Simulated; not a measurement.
An added Si started as a split pair with an O atom in α-quartz SiO2, 73 atoms, charge +4

All numbers come from an electronic-structure code (PAW, plane waves, no spin–orbit coupling) at the single k point (¼, ¼, ¼) without its symmetry partners. The atoms were relaxed with PBEsol in a fixed cell; other functionals are single points on those atoms unless said otherwise. The valence top and gap of the host come from its small cell on a dense mesh, with the band extrema sought between the mesh points, lined up by the mean potential, PBEsol gap 5.72 eV, HSE06 gap 7.67 eV. The charge correction uses an assumed dielectric constant of 4.5.

Cell: a = 9.902 Å, b = 9.902 Å, c = 10.886 Å, α = 90.00°, β = 90.00°, γ = 120.00°.

Nearest atoms after relaxation, from the placed atom (for vacancies from the middle of the vacant sites): O at 1.82 Å, O at 1.82 Å, O at 1.84 Å, O at 1.84 Å, O at 1.91 Å, O at 1.92 Å, Si at 2.62 Å, Si at 2.62 Å.

Chemical potentials μ are those of reference phases of the elements at zero temperature by the same functional (the usual solids, diamond for C, grey Sn, and the molecules H2, N2, O2, F2, Cl2, Br2 and S8).

```csv
functional,E(defect) − E(host) − Σ nμ + q·E_VBM (eV),monopole (eV),alignment (eV),formation energy at E_F = VBM (eV),moment (μB),"wall time, shared host"
PBEsol,-7.82,7.45,-0.76,-1.13,0 (no spin),15 s on NVIDIA GB300 (relaxation)
HSE06,-11.81,7.45,-0.72,-5.08,0 (no spin),17 s on NVIDIA GB300
```

HSE06 one-electron levels near the gap (the ten most localised at most), from the host's valence top, not corrected for the charge's images:

```csv
level (eV),spin,filling,atoms sharing it,element of the atom with most weight
0.40,both,2.00,22.2,spread
0.43,both,2.00,26.0,spread
0.46,both,2.00,25.9,spread
0.54,both,2.00,25.1,spread
0.59,both,2.00,22.9,spread
0.62,both,2.00,22.2,spread
0.73,both,2.00,17.9,O
0.75,both,2.00,15.9,O
0.81,both,2.00,16.1,O
6.89,both,0.00,9.9,Si
```

All elements are taken at their own reference at once; growth conditions shift these energies, within the limits that competing phases set.

One k point and a cell of this size can leave errors of several tenths of an eV in such numbers.
